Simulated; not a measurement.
Structure optimisation: iron, diamond

Method: DFT, r2SCAN, plane waves (500 eV) with PAW, scalar-relativistic. (PAW data from PBE, frozen cores regenerated.)

k-point mesh 11×11×11, Fermi-Dirac smearing 0.05 eV, starting moments 2.50 ×2 μB. Cell and atoms relax.

Starting structure:

```yaml
crystal:
  lattice:
    - [0.0, 2.514509054, 2.514509054]
    - [2.514509054, 0.0, 2.514509054]
    - [2.514509054, 2.514509054, 0.0]
  atoms:
    - { symbol: Fe, position: [0.125, 0.125, 0.125], spin: 2.5 }
    - { symbol: Fe, position: [0.875, 0.875, 0.875], spin: 2.5 }
hamiltonian:
  xc: r2scan
  pseudopotentials:
    kind: paw
    paw:
      Fe: "pseudopotentials/Fe.paw"
basis:
  ecutwfc: 500
  fft_grid_basis: typed
kpoints:
  mp_grid: { grid: [11, 11, 11], shift: [0, 0, 0] }
magnetization:
  spin_polarized: true
scf:
  occupations: { method: fermi_dirac, width: 0.05 }
relax:
  max_steps: 60
  f_tol: 0.01
  cell: {}
output:
  write_density: true
  write_potential: true
  elf: true
  volumetric_format: npy
```

Problem. What cell does the relaxation end in?

Solution. Fd-3m (spin ignored) with a = 4.811 Å; 13.92 Å³ per atom against 15.90 at the start (-12.5 %).

Problem. How much energy does the relaxation gain?

Solution. 109.5 meV per atom.

Path of the relaxation (the plane waves are chosen anew near the end, which can shift the energy a little):

```
step  E − E(final) (meV/atom)  V (Å³/atom)  P (GPa)  max force (eV/Å)
   0                   109.51       15.899   -15.65             0.000
   1                    21.40       14.752    -8.00             0.000
   2                     0.17       13.717     2.65             0.000
   3                    -1.27       13.935    -0.11             0.000
   4                    -1.28       13.925     0.00             0.000
   5                     0.01       13.925    -0.12             0.000
   6                     0.00       13.915     0.00             0.000
   7                     0.00       13.915     0.00             0.000
```

Problem. Which magnetic state does it end in?

Solution. ferromagnetic, net 0.08 μB per atom; moments 0.08 ×2 μB.

Time and hardware: the r2SCAN relaxation behind this (2 atoms in its input) took 3.5 min of wall time on one thread of Intel Xeon Platinum 8259CL (Skylake/Cascade Lake). Command: `dft run input.yaml --threads 1 --pin off --max-ram 3584MiB --backend cpu --events-out ev --progress --plain --runs-dir out`. The host was shared, so the time is rough. The program was a development build.
